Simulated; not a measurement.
input.yaml

```yaml
crystal:
  lattice:
    - [-2.0117779478, 2.0117779478, 2.0117779478]
    - [2.0117779478, -2.0117779478, 2.0117779478]
    - [2.0117779478, 2.0117779478, -2.0117779478]
  atoms:
    - { symbol: Bi, position: [0.0, 0.0, 0.0] }
hamiltonian:
  xc: rpbe
  pseudopotentials:
    kind: paw
    paw:
      Bi: "pseudopotentials/Bi.paw"
basis:
  ecutwfc: 420
  fft_grid_basis: typed
kpoints:
  mp_grid: { grid: [18, 18, 18], shift: [0, 0, 0] }
magnetization:
  spin_polarized: false
scf:
  occupations: { method: fermi_dirac, width: 0.1 }
```

Output

```
Engine: dft, x86_64-unknown-linux-gnu
Pseudopotentials: kind: paw
Pseudopotential: Bi, paw, valence charge 15, recommended cutoff 420 eV (normal) 
Functional definition: RPBE
  parameter kappa = 0.804
  parameter beta = 0.06672455060314922
  exchange = rpbe_x(kappa = kappa, mu = beta*pi^2/3)
  correlation = pbe_c(beta = beta)
Crystal: 1 atoms, lattice volume = 32.569 Å³
Basis set: ecut = 420 eV, 627 PW (Γ)
Bands: 12, of which v1, the nominal top of the filled ones, is band 8 counted from 1 (7 counted from 0)
Symmetry: 48 space group operations
Space group: Im-3m (ITA 229), of the structure as read, at distance tolerance 3.2e-5 Å
k-points: 195 of 5832
Non-local potential: Bi, projectors of the file, l = 0: 2, l = 1: 2, l = 2: 2, l = 3: 2
PAW form: soft (Blöchl's): semilocal exchange-correlation on the pseudo side does not see the compensation charge
PAW frozen core: Bi, regenerated for the run's functional, and the local potential with it (the file was generated under x = pbe(κ = 0.804, μ = 0.2195149727645171), c = pbe(β = 0.06672455060314922))
PAW one-centre angular grid: Bi, 590 points (default); XC on 64 Gauss nodes
Initial density: superposition of atomic densities (neutral atoms: chi_scale 0, normalization atom), corrected by the library's trained network
Initial wavefunctions: pseudopotential atomic-orbital guess
Functional: x = rpbe, c = pbe(β = 0.06672455060314922)
SCF iter   1: F=—  HF=-12411.977967 eV  |F-HF|=—  |Δ(HF+E_count)|=         —  Δρ=2.04e-3  dr2=9.38e-4  ethr=1.77e-3  ⟨swp⟩=5.4  Hψ=13339  notcnv=0
SCF iter   2: F=—  HF=-12411.977248 eV  |F-HF|=—  |Δ(HF+E_count)|=   7.19e-4  Δρ=6.96e-4  dr2=1.02e-4  ethr=6.25e-6  ⟨swp⟩=2.1  Hψ=5286  notcnv=0
SCF iter   3: F=—  HF=-12411.977292 eV  |F-HF|=—  |Δ(HF+E_count)|=   4.43e-5  Δρ=2.78e-4  dr2=1.58e-5  ethr=6.81e-7  ⟨swp⟩=2.7  Hψ=3852  notcnv=0
SCF iter   4: F=—  HF=-12411.977310 eV  |F-HF|=—  |Δ(HF+E_count)|=   1.78e-5  Δρ=6.76e-5  dr2=1.06e-6  ethr=1.05e-7  ⟨swp⟩=2.0  Hψ=3798  notcnv=0
iter 5 did not close the SCF: its close was put off for the readings that it lacked (scf_convergence_deferred on its scf_iter line)
SCF iter   5: F=-12411.977310 eV  HF=-12411.977310 eV  |F-HF|=8.69e-9  |Δ(HF+E_count)|=   2.93e-8  Δρ=1.04e-5  dr2=4.12e-8  ethr=7.05e-9  ⟨swp⟩=2.1  Hψ=3589  notcnv=0
SCF iter   6: F=-12411.977310 eV  HF=-12411.977310 eV  |F-HF|=2.04e-9  |Δ(HF+E_count)|=   1.64e-8  Δρ=4.82e-6  dr2=3.02e-9  ethr=2.74e-10  ⟨swp⟩=1.0  Hψ=6674  notcnv=0
SCF 1 converged in 6 iterations: F = -12411.977310 eV  dr2 = 3.02e-9
SCF converged after 6 iterations
Free energy (F): -12411.977310 eV
Harris-Foulkes:  -12411.977310 eV  (|F-HF|=2.04e-9)
Internal energy: -12411.952992 eV  (E = F + TS)
E sigma→0 (E₀):  -12411.965151 eV
Entropy (-TS):   -0.024318 eV (-24.318 meV/atom)
Fermi energy:    11.134344 eV
--- Per-component energies (eV) ---
  E_band       = -91.237573
  E_kinetic    = 301.136550
  E_local      = -1432.971143  (includes V_loc(G=0)·N_el)
  E_nonlocal   = 559.831141
  E_hartree    = 455.054381
  E_xc         = -151.234857
  E_vxc        = -143.713055  (∫ρ·V_xc dr)
  E_paw        = -10678.601950  (= ΣΔE_a)
  E_vpaw       = -285.628346  (= ΣTr[D̂ρ^β])
  E_aug_tail   = -0.000414  (compensation charges beyond the density's cutoff)
  E_ewald      = -1465.224591
  E_core_change = 0.057892  (= ΣΔE_core)
  E_smearing   = -0.024318  (= −TS)
  E_closure    = 0.000000  (closes the sum)
  Σ components = -12411.977310   (vs F -12411.977310, Δ=0.00e0)
```

Time and hardware: the run behind this took 2.3 s of wall time on 2 threads (processor not recorded). The program was a development build.
